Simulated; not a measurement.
# Phonons of CsCl in the rocksalt structure

Method: PBEsol, scalar-relativistic; no spin polarisation; PAW, 420 eV, Gaussian smearing of 0.05 eV. The datasets are the program's generated set soft_2.

```yaml
crystal:
  lattice:
    - [0.00000, 3.44894, 3.44894]
    - [3.44894, 0.00000, 3.44894]
    - [3.44894, 3.44894, 0.00000]
  atoms:
    - { symbol: Cs, position: [0.50000, 0.50000, 0.50000] }
    - { symbol: Cl, position: [0.00000, 0.00000, 0.00000] }
```

The start was a prototype's sites filled with these elements; the Crystallography Open Database holds the compound in this structure.

Force constants come from finite displacements in a 2×2×2 supercell (the unit cell's 6×6×6 k-mesh, folded to it); the long-range dipole term is included. Points in reciprocal vectors of this cell: Γ = (0.000, 0.000, 0.000), X = (0.500, 0.000, 0.500), U = (0.625, 0.250, 0.625), K = (0.375, 0.375, 0.750), L = (0.500, 0.500, 0.500), W = (0.500, 0.250, 0.750).

Frequencies at the named points (cm⁻¹, imaginary ones negative):
| point | ω (cm⁻¹) |
| --- | --- |
| Γ | 0 0 0 98 98 152 |
| X | 30 30 55 100 100 106 |
| U | 38 50 54 98 107 107 |
| K | 38 50 54 98 107 107 |
| L | 47 47 74 98 98 133 |
| W | 45 45 54 98 106 106 |

Question: Is the structure dynamically stable along this path, and where does the spectrum end?

Answer: Yes: no branch is imaginary beyond numerical noise. The highest frequency is 152 cm⁻¹, at Γ. Points that don't fit the supercell are interpolated.

Question: What does the harmonic approximation give for the vibrational free energy, entropy and heat capacity?

Answer: Zero-point energy 14.3 meV/atom.
```tsv
T (K)	F_vib (meV/atom)	S (J/K per mole of atoms)	C_V (J/K per mole of atoms)
100	1.4	26.5	22.2
200	-35.3	42.7	24.2
300	-85.1	52.6	24.6
400	-143.5	59.7	24.8
500	-208.4	65.3	24.8
600	-278.4	69.8	24.9
700	-352.8	73.6	24.9
800	-430.9	77.0	24.9
900	-512.2	79.9	24.9
1000	-596.4	82.5	24.9
```

The highest mode, 152 cm⁻¹, is worth 220 K. At 300 K the heat capacity has reached 99 % of the classical limit 3R = 24.9 J/K per mole of atoms, since all modes lie under k_BT.

It ran for 20 s on 4 threads of Arm Neoverse V1 (shared host), peak memory 1.4 GiB.

These numbers lack spin–orbit coupling.
